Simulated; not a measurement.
Level of theory: DFT PBE, scalar-relativistic, plane waves, PAW. All cells share a 420 eV cutoff and Γ-centred k meshes spaced at most about 0.3 Å⁻¹ (about 0.25 or finer for metals, 2π included). Spin is collinear in cells that carry moments; the others ran without spin or lost their moments.

These are static total energies at zero pressure.

Compare these two cells of Sc₃Te, each relaxed at this level.

A. (no moments)

Space group I4/mmm (No. 139). a = 4.318 Å, b = 4.318 Å, c = 9.887 Å, α = 90.00°, β = 90.00°, γ = 90.00°
```tsv
atom	site	symmetry	x	y	z
Sc	2b	4/mmm	0.5000	0.5000	0.0000
Sc	4d	-4m2	0.5000	0.0000	0.2500
Te	2a	4/mmm	0.0000	0.0000	0.0000
```

B. (parallel moments up to 0.3 μB)

Space group Fm-3m (No. 225). a = 7.143 Å, b = 7.143 Å, c = 7.143 Å, α = 90.00°, β = 90.00°, γ = 90.00°
| atom | site | symmetry | x | y | z |
| --- | --- | --- | --- | --- | --- |
| Sc | 8c | -43m | 0.2500 | 0.7500 | 0.7500 |
| Sc | 4b | m-3m | 0.5000 | 0.0000 | 0.0000 |
| Te | 4a | m-3m | 0.0000 | 0.0000 | 0.0000 |

Task: Which would you expect to be lower, and how large is the difference?

Result: A is lower, by 261 meV/atom. A has the TiAl3 (D0_22) type, space group I4/mmm (No. 139), 23.0 Å³/atom and no gap on its mesh; B has the BiF3 (D0_3) type, space group Fm-3m (No. 225), 22.8 Å³/atom and no gap. Counting Sc atoms around Te (those within 1.25 times the shortest such distance or 1.15 times the sum of covalent radii, 1.27 where that leaves under three; a plus sign parts nearer from farther groups), A has Te 12 and B has Te 8+6. Their magnetic states differ too. In A, Sc on a site of symmetry 4/mmm has 4 Te at 3.05 Å and 8 Sc at 3.28 Å; around Sc on a site of symmetry -4m2 lie 4 Sc at 3.05 Å, 4 Sc at 3.28 Å and 4 Te at 3.28 Å; Te has 4 Sc at 3.05 Å and 8 Sc at 3.28 Å. In B, around Sc on a site of symmetry -43m lie 4 Sc at 3.09 Å, 4 Te at 3.09 Å and 6 Sc at 3.57 Å; around Sc on a site of symmetry m-3m lie 8 Sc at 3.09 Å and 6 Te at 3.57 Å; Te has 8 Sc at 3.09 Å and 6 Sc at 3.57 Å. Both come from invented guesses.

Spin–orbit coupling, which can matter for Te, is left out. Another magnetic order may lie lower. Cells relaxed within their symmetry can be saddle points.
